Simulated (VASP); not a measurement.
# Cu3N (Pm-3m) in VASP: settings compared

The runs below take Cu3N through elastic constants, with PBE, PBEsol, LDA.

Program: VASP 6.6.1. These are calculated values, not measurements. Logs are shortened: lines on timing, memory, paths and dates and some standing lists are left out, and cuts for length are marked.

## 1. The crystal as given

It takes space group Pm-3m (No. 221, cubic). Conventional cell: a = 3.820 Å, b = 3.820 Å, c = 3.820 Å, α = 90.00°, β = 90.00°, γ = 90.00°. N (site symmetry m-3m) is surrounded by 6 Cu at 1.91 Å. Cu (site symmetry 4/mmm) has 2 N at 1.91 Å as nearest neighbours.

The cell was built by a generator and needn't be a form met in nature.

## 2. Elastic constants, PBE

POSCAR

```
Cu3N
1.0
    3.8200000000      0.0000000000      0.0000000000
    0.0000000000      3.8200000000      0.0000000000
    0.0000000000      0.0000000000      3.8200000000
N Cu
1 3
Direct
    0.0000000000      0.0000000000      0.0000000000
    0.5000000000      0.0000000000      0.0000000000
    0.0000000000      0.5000000000      0.0000000000
    0.0000000000      0.0000000000      0.5000000000
```

INCAR.step1

```
  PREC = Accurate
  ENCUT = 600
  EDIFF = 1E-8
  ISMEAR = 0
  SIGMA = 0.15
  LREAL = F
  LASPH = T
  NELM = 100
  ALGO = Fast
  ISIF = 3
  LWAVE = F
  LCHARG = F
  GGA = PE
  IBRION = 2
  NSW = 40
  EDIFFG = -0.002
  KPAR = 2
```

INCAR.step2

```
  PREC = Accurate
  ENCUT = 600
  EDIFF = 1E-8
  ISMEAR = 0
  SIGMA = 0.15
  LREAL = F
  LASPH = T
  NELM = 100
  ALGO = Fast
  ISIF = 3
  LWAVE = F
  LCHARG = F
  GGA = PE
  IBRION = 6
  NFREE = 2
  POTIM = 0.015
  NSW = 1
  KPAR = 2
```

KPOINTS

```
regular mesh
0
Gamma
  10 10 10
```

Potentials or basis: VASP PAW PBE potentials, release 64 (N, Cu).

Run with:

```sh
> cat potpaw_PBE.64/N/POTCAR potpaw_PBE.64/Cu/POTCAR > POTCAR
> cp INCAR.step1 INCAR
> mpirun -np 2 vasp_std > vasp.out
> cp CONTCAR POSCAR
> cp INCAR.step2 INCAR
> mpirun -np 2 vasp_std > vasp.out
```

OUTCAR:

```text
PREC = Accurate
   ENCUT = 600
   EDIFF = 1E-8
   ISMEAR = 0
   LREAL = F
   LASPH = T
   NELM = 100
   ISIF = 3
   GGA = PE
   IBRION = 6
   NFREE = 2
   POTIM = 0.015
   NSW = 1

 ion  position               nearest neighbor table
   1  0.000  0.000  0.000-   2 1.92   3 1.92   4 1.92   4 1.92   3 1.92   2 1.92
   2  0.500  0.000  0.000-   1 1.92   1 1.92   4 2.71   4 2.71   3 2.71   3 2.71   3 2.71   4 2.71
                             4 2.71   3 2.71
   3  0.000  0.500  0.000-   1 1.92   1 1.92   4 2.71   4 2.71   2 2.71   2 2.71   4 2.71   4 2.71
                             2 2.71   2 2.71
   4  0.000  0.000  0.500-   1 1.92   1 1.92   3 2.71   2 2.71   2 2.71   3 2.71   3 2.71   3 2.71
                             2 2.71   2 2.71

  LATTYP: Found a simple cubic cell.
 ALAT       =     3.8330997237

  Lattice vectors:

 A1 = (   3.8330997237,   0.0000000000,   0.0000000000)
 A2 = (   0.0000000000,   3.8330997237,   0.0000000000)
 A3 = (   0.0000000000,   0.0000000000,   3.8330997237)

Analysis of symmetry for initial positions (statically):
=====================================================================
 Subroutine PRICEL returns:
 Original cell was already a primitive cell.

 Routine SETGRP: Setting up the symmetry group for a
 simple cubic supercell.

 Subroutine GETGRP returns: Found 48 space group operations
 (whereof 48 operations were pure point group operations)
 out of a pool of 48 trial point group operations.

The static configuration has the point symmetry O_h .

Analysis of symmetry for dynamics (positions and initial velocities):
=====================================================================
 Subroutine PRICEL returns:
 Original cell was already a primitive cell.

 Routine SETGRP: Setting up the symmetry group for a
 simple cubic supercell.

 Subroutine GETGRP returns: Found 48 space group operations
 (whereof 48 operations were pure point group operations)
 out of a pool of 48 trial point group operations.

The dynamic configuration has the point symmetry O_h .

 Subroutine INISYM returns: Found 48 space group operations
[... 984 lines left out ...]
  ---------------------------------------------------
  free energy    TOTEN  =       -18.39251265 eV

  energy without entropy =      -18.39180047  energy(sigma->0) =      -18.39215656

 E-fermi :   4.8974     XC(G=0): -10.7130

 val. band max:        4.7503074295   @ k =   0.5000   0.5000   0.5000
 cond. band min:       5.0123091702   @ k =   0.5000   0.5000   0.0000
 fundamental gap:      0.2620017407
 Fermi energy:         4.8973668899

 k-point     1 :       0.0000    0.0000    0.0000
  band No.  band energies     occupation
      1     -11.9272      2.00000
      2      -0.3808      2.00000
      3       0.0813      2.00000
      4       0.0814      2.00000
      5       0.0820      2.00000
      6       0.9866      2.00000
[... 646 lines left out ...]
  FREE ENERGIE OF THE ION-ELECTRON SYSTEM (eV)
  ---------------------------------------------------
  free  energy   TOTEN  =       -18.3925126515 eV

  energy  without entropy=      -18.3918004750  energy(sigma->0) =      -18.39215656

 INTERNAL STRAIN TENSORS FROM STRAINED CELLS
 ============================================

 INTERNAL STRAIN TENSOR FOR ION    1 for displacements in x,y,z  (eV/Angst):
          X           Y           Z          XY          YZ          ZX
  --------------------------------------------------------------------------------
  x     0.00000     0.00000     0.00000     0.00000     0.00000     0.00000
  y     0.00000     0.00000     0.00000    -0.00000     0.00000     0.00000
  z     0.00000     0.00000     0.00000     0.00000     0.00000     0.00000

 INTERNAL STRAIN TENSORS FROM DISPLACED ATOMS
 ============================================

 INTERNAL STRAIN TENSOR FOR ION    1 for displacements in x,y,z  (eV/Angst):
          X           Y           Z          XY          YZ          ZX
  --------------------------------------------------------------------------------
  x     0.00000     0.00000     0.00000     0.00000     0.00000     0.00000
  y     0.00000     0.00000     0.00000     0.00000     0.00000     0.00000
  z     0.00000     0.00000     0.00000     0.00000     0.00000     0.00000

 INTERNAL STRAIN TENSOR FOR ION    4 for displacements in x,y,z  (eV/Angst):
          X           Y           Z          XY          YZ          ZX
  --------------------------------------------------------------------------------
  x     0.00000     0.00000     0.00000     0.00000     0.00000     0.00000
  y     0.00000     0.00000     0.00000     0.00000     0.00000     0.00000
  z     0.00000     0.00000     0.00000     0.00000     0.00000     0.00000

 Eigenvectors and eigenvalues of the dynamical matrix
 ----------------------------------------------------

   1 f  =   18.805711 THz   118.159764 2PiTHz  627.290981 cm-1    77.774134 meV
             X         Y         Z           dx          dy          dz
      0.000000  0.000000  0.000000     0.903302   -0.001120    0.000000
      1.916550  0.000000  0.000000    -0.428989   -0.000003    0.000000
      0.000000  1.916550  0.000000     0.002454    0.000532   -0.000000
      0.000000  0.000000  1.916550     0.002454   -0.000003    0.000000
[... 71 lines left out ...]
  12 f/i=    0.001101 THz     0.006918 2PiTHz    0.036727 cm-1     0.004554 meV
             X         Y         Z           dx          dy          dz
      0.000000  0.000000  0.000000    -0.000980   -0.037664    0.258938
      1.916550  0.000000  0.000000    -0.002087   -0.080201    0.551370
      0.000000  1.916550  0.000000    -0.002086   -0.080226    0.551370
      0.000000  0.000000  1.916550    -0.002086   -0.080201    0.551543

--------------------------------------------------------------------------------------------------------

 ELASTIC MODULI CONTR FROM IONIC RELAXATION (kBar)
 Direction    XX          YY          ZZ          XY          YZ          ZX
 --------------------------------------------------------------------------------
 XX           0.0000      0.0000      0.0000      0.0000      0.0000      0.0000
 YY           0.0000      0.0000      0.0000      0.0000      0.0000      0.0000
 ZZ           0.0000      0.0000      0.0000      0.0000      0.0000      0.0000
 XY           0.0000      0.0000      0.0000      0.0000      0.0000      0.0000
 YZ           0.0000      0.0000      0.0000      0.0000      0.0000      0.0000
 ZX           0.0000      0.0000      0.0000      0.0000      0.0000      0.0000
 --------------------------------------------------------------------------------

 TOTAL ELASTIC MODULI (kBar)
 Direction    XX          YY          ZZ          XY          YZ          ZX
 --------------------------------------------------------------------------------
 XX        2373.5836    542.0359    542.0359     -0.0000     -0.0000     -0.0000
 YY         542.0359   2373.5836    542.0359     -0.0000     -0.0000     -0.0000
 ZZ         542.0359    542.0359   2373.5836     -0.0000      0.0000     -0.0000
 XY          -0.0000     -0.0000     -0.0000    180.9461      0.0000      0.0000
 YZ          -0.0000     -0.0000      0.0000      0.0000    180.9461      0.0000
 ZX          -0.0000     -0.0000     -0.0000      0.0000      0.0000    180.9461
 --------------------------------------------------------------------------------
```

OUTCAR.step1:

```text
PREC = Accurate
   ENCUT = 600
   EDIFF = 1E-8
   ISMEAR = 0
   LREAL = F
   LASPH = T
   NELM = 100
   ISIF = 3
   GGA = PE
   IBRION = 2
   NSW = 40
   EDIFFG = -0.002
[... 924 lines left out ...]
 cond. band min:       5.0125044919   @ k =   0.5000   0.5000   0.0000
 fundamental gap:      0.2618893518
 Fermi energy:         4.8975679293

 k-point     1 :       0.0000    0.0000    0.0000
  band No.  band energies     occupation
      1     -11.9273      2.00000
      2      -0.3807      2.00000
      3       0.0820      2.00000
      4       0.0820      2.00000
      5       0.0820      2.00000
      6       0.9866      2.00000
[... 646 lines left out ...]
  FREE ENERGIE OF THE ION-ELECTRON SYSTEM (eV)
  ---------------------------------------------------
  free  energy   TOTEN  =       -18.3923238421 eV

  energy  without entropy=      -18.3916103728  energy(sigma->0) =      -18.39196711

 reached required accuracy - stopping structural energy minimisation
```

OSZICAR.step1:

```text
N       E                     dE             d eps       ncg     rms          rms(c)
DAV:   1     0.302614926632E+03    0.30261E+03   -0.19444E+04  2576   0.290E+03
DAV:   2     0.148564898789E+02   -0.28776E+03   -0.28063E+03  2576   0.429E+02
DAV:   3    -0.214915150072E+02   -0.36348E+02   -0.35367E+02  3721   0.184E+02
[... 47 lines left out ...]
RMM:  11    -0.183923238373E+02    0.89446E-07   -0.45620E-07  2708   0.895E-03    0.168E-03
RMM:  12    -0.183923239628E+02   -0.12544E-06   -0.58989E-07  3004   0.716E-03    0.972E-04
RMM:  13    -0.183923239013E+02    0.61441E-07   -0.49465E-08  1977   0.228E-03    0.747E-04
RMM:  14    -0.183923238434E+02    0.57958E-07   -0.51202E-08  1924   0.214E-03    0.170E-04
RMM:  15    -0.183923238421E+02    0.13051E-08   -0.71399E-09  1494   0.113E-03
   3 F= -.18392324E+02 E0= -.18391967E+02  d E =-.216560E-02
```

It took 36 min on 2 MPI ranks of Intel Xeon Platinum 8488C (Sapphire Rapids), shared host; peak memory 0.74 GiB.

Results:

| Quantity | Value |
| --- | --- |
| Relaxed volume | 14.08 Å³/atom |
| Relaxed cell | a = 3.833 Å, b = 3.833 Å, c = 3.833 Å, α = 90.00°, β = 90.00°, γ = 90.00° |
| Space group after relaxing (to 0.05 Å) | Pm-3m (No. 221) |
| Elastic constants C11, C12, C44 | 237, 54, 18 GPa |
| Voigt bulk modulus | 115 GPa |
| Highest phonon frequency at Γ, LO-TO splitting left out | 627 cm⁻¹ |

The path:
```tsv
step	energy change (eV)	largest force (eV/Å)	pressure (GPa)	volume (Å³)
1	0.0000	0.0000	1.23	55.74
2	-0.0016	0.0000	-0.54	56.61
3	-0.0022	0.0000	0.01	56.32
```

Final structure:
```
N Cu
1.0
     3.83310    0.00000    0.00000
     0.00000    3.83310    0.00000
     0.00000    0.00000    3.83310
N Cu
1 3
Direct
  0.00000 0.00000 0.00000
  0.50000 0.00000 0.00000
  0.00000 0.50000 0.00000
  0.00000 0.00000 0.50000
```

Phonon frequencies in cm⁻¹ (negative: imaginary):
| q point | frequencies |
| --- | --- |
| (0.000, 0.000, 0.000) | 0 0 0 88 88 88 145 145 145 627 627 627 |

Elastic tensor in Voigt notation (GPa, in the Cartesian axes of the cell as first typed):
```
237  54  54   0   0   0
 54 237  54   0   0   0
 54  54 237   0   0   0
  0   0   0  18   0   0
  0   0   0   0  18   0
  0   0   0   0   0  18
```

Clamped-ion elastic tensor (GPa):
```
237  54  54   0   0   0
 54 237  54   0   0   0
 54  54 237   0   0   0
  0   0   0  18   0   0
  0   0   0   0  18   0
  0   0   0   0   0  18
```

Caveat: the run has no spin polarisation.

## 3. Elastic constants, PBEsol

This run uses another cell than the first one, of 13.39 Å³/atom, 0.961 times its volume.

POSCAR

```
Cu3N
1.0
    3.7699348903      0.0000000000      0.0000000000
    0.0000000000      3.7699348903      0.0000000000
    0.0000000000      0.0000000000      3.7699348903
  N               Cu
     1     3
Direct
     0.0000000000000000    0.0000000000000000    0.0000000000000000
     0.5000000000000000    0.0000000000000000    0.0000000000000000
     0.0000000000000000    0.5000000000000000    0.0000000000000000
     0.0000000000000000    0.0000000000000000    0.5000000000000000
```

INCAR.step1

```
SYSTEM = Cu3N
PREC = Accurate
ENCUT = 600
EDIFF = 1E-8
ISMEAR = 0
SIGMA = 0.15
LREAL = .FALSE.
LASPH = .TRUE.
NELM = 100
ALGO = Normal
ISIF = 3
LWAVE = .FALSE.
LCHARG = .FALSE.
GGA = PS
IBRION = 2
NSW = 40
EDIFFG = -0.002
```

INCAR.step2

```
SYSTEM = Cu3N
PREC = Accurate
ENCUT = 600
EDIFF = 1E-8
ISMEAR = 0
SIGMA = 0.15
LREAL = .FALSE.
LASPH = .TRUE.
NELM = 100
ALGO = Normal
ISIF = 3
LWAVE = .FALSE.
LCHARG = .FALSE.
GGA = PS
IBRION = 6
NFREE = 2
POTIM = 0.015
NSW = 1
```

KPOINTS

```
Automatic mesh
0
G
  10 10 10
  0 0 0
```

Potentials or basis: VASP PAW PBE potentials, release 64 (N, Cu).

Run with:

```sh
> cat potpaw_PBE.64/N/POTCAR potpaw_PBE.64/Cu/POTCAR > POTCAR
> cp INCAR.step1 INCAR
> mpirun -np 1 vasp_std > vasp.out
> cp CONTCAR POSCAR
> cp INCAR.step2 INCAR
> mpirun -np 1 vasp_std > vasp.out
```

It took 70 min on 1 thread of Intel Xeon Platinum 8488C (Sapphire Rapids), shared host; peak memory 0.72 GiB.

The run converged. Its results:

```
Elastic constants C11, C12, C44                         : 277, 59, 19 GPa
Voigt bulk modulus                                      : 132 GPa
Highest phonon frequency at Γ, LO-TO splitting left out : 674 cm⁻¹
```

Phonon frequencies in cm⁻¹ (negative: imaginary):
```
              q point                             frequencies
(0.000, 0.000, 0.000)  0 0 0 92 92 92 152 152 152 674 674 674
```

Elastic tensor in Voigt notation (GPa, in the Cartesian axes of the cell as first typed):
```
277  59  59   0   0   0
 59 277  59   0   0   0
 59  59 277   0   0   0
  0   0   0  19   0   0
  0   0   0   0  19   0
  0   0   0   0   0  19
```

Clamped-ion elastic tensor (GPa):
```
277  59  59   0   0   0
 59 277  59   0   0   0
 59  59 277   0   0   0
  0   0   0  19   0   0
  0   0   0   0  19   0
  0   0   0   0   0  19
```

Caveat: the PAW data sets were made with another functional, which shifts forces and pressure a little; the run has no spin polarisation.

## 4. Elastic constants, LDA

POSCAR

```
Cu3N
1.0
    3.8200000000      0.0000000000      0.0000000000
    0.0000000000      3.8200000000      0.0000000000
    0.0000000000      0.0000000000      3.8200000000
N Cu
1 3
Direct
    0.0000000000      0.0000000000      0.0000000000
    0.5000000000      0.0000000000      0.0000000000
    0.0000000000      0.5000000000      0.0000000000
    0.0000000000      0.0000000000      0.5000000000
```

INCAR.step1

```
SYSTEM = Cu3N
PREC = Accurate ; ENCUT = 600
EDIFF = 1E-8 ; ISMEAR = 0
SIGMA = 0.15 ; LREAL = .False.
LASPH = .True. ; NELM = 100
ALGO = Normal ; ISIF = 3
LWAVE = .False. ; LCHARG = .False.
GGA = CA ; IBRION = 2
NSW = 40 ; EDIFFG = -0.002
KPAR = 2
```

INCAR.step2

```
SYSTEM = Cu3N
PREC = Accurate ; ENCUT = 600
EDIFF = 1E-8 ; ISMEAR = 0
SIGMA = 0.15 ; LREAL = .False.
LASPH = .True. ; NELM = 100
ALGO = Normal ; ISIF = 3
LWAVE = .False. ; LCHARG = .False.
GGA = CA ; IBRION = 6
NFREE = 2 ; POTIM = 0.015
NSW = 1 ; KPAR = 2
```

KPOINTS

```
regular mesh
0
Gamma
  10 10 10
  0 0 0
```

Potentials or basis: VASP PAW LDA potentials, release 64 (N, Cu).

Run with:

```sh
> cat potpaw_LDA.64/N/POTCAR potpaw_LDA.64/Cu/POTCAR > POTCAR
> cp INCAR.step1 INCAR
> mpirun -np 2 vasp_std > vasp.out
> cp CONTCAR POSCAR
> cp INCAR.step2 INCAR
> mpirun -np 2 vasp_std > vasp.out
```

Run time: 53 min. Hardware: 2 MPI ranks of Intel Xeon Platinum 8259CL at 2.50GHz (Skylake/Cascade Lake), shared host; peak memory 0.68 GiB.

The run converged. Its results:

| Property | Result |
| --- | --- |
| Relaxed volume | 12.95 Å³/atom |
| Relaxed cell | a = 3.728 Å, b = 3.728 Å, c = 3.728 Å, α = 90.00°, β = 90.00°, γ = 90.00° |
| Space group after relaxing (to 0.05 Å) | Pm-3m (No. 221) |
| Elastic constants C11, C12, C44 | 312, 63, 19 GPa |
| Voigt bulk modulus | 146 GPa |
| Highest phonon frequency at Γ, LO-TO splitting left out | 710 cm⁻¹ |

The path:
```tsv
step	energy change (eV)	largest force (eV/Å)	pressure (GPa)	volume (Å³)
1	0.0000	0.0000	-9.06	55.74
2	-0.0746	0.0000	6.93	49.62
3	-0.1197	0.0000	-0.04	51.80
4	-0.1197	0.0000	0.17	51.73
5	-0.1197	0.0000	-0.07	51.82
6	-0.1197	0.0000	-0.02	51.79
```

Final structure:
```xyz
4
Lattice="3.7276 0.0000 0.0000 0.0000 3.7276 0.0000 0.0000 0.0000 3.7276" Properties=species:S:1:pos:R:3 pbc="T T T"
N     0.0000    0.0000    0.0000
Cu    1.8638    0.0000    0.0000
Cu    0.0000    1.8638    0.0000
Cu    0.0000    0.0000    1.8638
```

Phonon frequencies in cm⁻¹ (negative: imaginary):
| q point | frequencies |
| --- | --- |
| (0.000, 0.000, 0.000) | 0 0 0 95 95 95 156 156 156 710 710 710 |

Elastic tensor in Voigt notation (GPa, in the Cartesian axes of the cell as first typed):
```
312  63  63   0   0   0
 63 312  63   0   0   0
 63  63 312   0   0   0
  0   0   0  19   0   0
  0   0   0   0  19   0
  0   0   0   0   0  19
```

Clamped-ion elastic tensor (GPa):
```
312  63  63   0   0   0
 63 312  63   0   0   0
 63  63 312   0   0   0
  0   0   0  19   0   0
  0   0   0   0  19   0
  0   0   0   0   0  19
```

Caveat: the run has no spin polarisation.

## 5. Elastic constants, LDA

This run uses another cell than the first one, of 12.97 Å³/atom, 0.930 times its volume.

POSCAR

```
Cu3N
1.0
    3.7293574247      0.0000000000     -0.0000000000
    0.0000000000      3.7293574247      0.0000000000
    0.0000000000      0.0000000000      3.7293574247
  N               Cu
     1     3
Direct
     0.0000000000000000    0.0000000000000000    0.0000000000000000
     0.5000000000000000    0.0000000000000000    0.0000000000000000
     0.0000000000000000    0.5000000000000000    0.0000000000000000
     0.0000000000000000    0.0000000000000000    0.5000000000000000
```

INCAR.step1

```
PREC = Accurate
ENCUT = 600
EDIFF = 1E-8
ISMEAR = 0
SIGMA = 0.15
LREAL = F
LASPH = T
NELM = 60
ALGO = Fast
ISIF = 3
LWAVE = F
LCHARG = F
GGA = CA
IBRION = 2
NSW = 40
EDIFFG = -0.002
```

INCAR.step2

```
PREC = Accurate
ENCUT = 600
EDIFF = 1E-8
ISMEAR = 0
SIGMA = 0.15
LREAL = F
LASPH = T
NELM = 60
ALGO = Fast
ISIF = 3
LWAVE = F
LCHARG = F
GGA = CA
IBRION = 6
NFREE = 2
POTIM = 0.015
NSW = 1
```

KPOINTS

```
Automatic mesh
0
Gamma
  10 10 10
```

Run with:

```sh
> cat potpaw_LDA.64/N/POTCAR potpaw_LDA.64/Cu/POTCAR > POTCAR
> cp INCAR.step1 INCAR
> mpirun -np 1 vasp_std > vasp.out
> cp CONTCAR POSCAR
> cp INCAR.step2 INCAR
> mpirun -np 1 vasp_std > vasp.out
```

It took 42 min on 1 thread of AMD EPYC 9R45 (Zen 5), shared host; peak memory 0.64 GiB.

The run converged. Its results:

```yaml
Relaxed_volume: 12.95 Å³/atom
Relaxed_cell: a = 3.728 Å, b = 3.728 Å, c = 3.728 Å, α = 90.00°, β = 90.00°, γ = 90.00°
Space_group_after_relaxing_to_0.05_Å: Pm-3m (No. 221)
Elastic_constants_C11_C12_C44: 312, 64, 19 GPa
Voigt_bulk_modulus: 147 GPa
Highest_phonon_frequency_at_Γ_LO-TO_splitting_left_out: 709 cm⁻¹
```

Final structure:
```cif
data_structure
_symmetry_space_group_name_H-M 'P 1'
_symmetry_Int_Tables_number 1
_cell_length_a 3.7280
_cell_length_b 3.7280
_cell_length_c 3.7280
_cell_angle_alpha 90.000
_cell_angle_beta 90.000
_cell_angle_gamma 90.000
_cell_volume 51.81
loop_
_atom_site_label
_atom_site_type_symbol
_atom_site_fract_x
_atom_site_fract_y
_atom_site_fract_z
_atom_site_occupancy
N1 N 0.00000 0.00000 0.00000 1
Cu1 Cu 0.50000 0.00000 0.00000 1
Cu2 Cu 0.00000 0.50000 0.00000 1
Cu3 Cu 0.00000 0.00000 0.50000 1
```

Phonon frequencies in cm⁻¹ (negative: imaginary):
```csv
q point,frequencies
"(0.000, 0.000, 0.000)",0 0 0 95 95 95 156 156 156 709 709 709
```

Elastic tensor in Voigt notation (GPa, in the Cartesian axes of the cell as first typed):
```
312  64  64   0   0   0
 64 312  64   0   0   0
 64  64 312   0   0   0
  0   0   0  19   0   0
  0   0   0   0  19   0
  0   0   0   0   0  19
```

Clamped-ion elastic tensor (GPa):
```
312  64  64   0   0   0
 64 312  64   0   0   0
 64  64 312   0   0   0
  0   0   0  19   0   0
  0   0   0   0  19   0
  0   0   0   0   0  19
```

Caveat: the run has no spin polarisation.
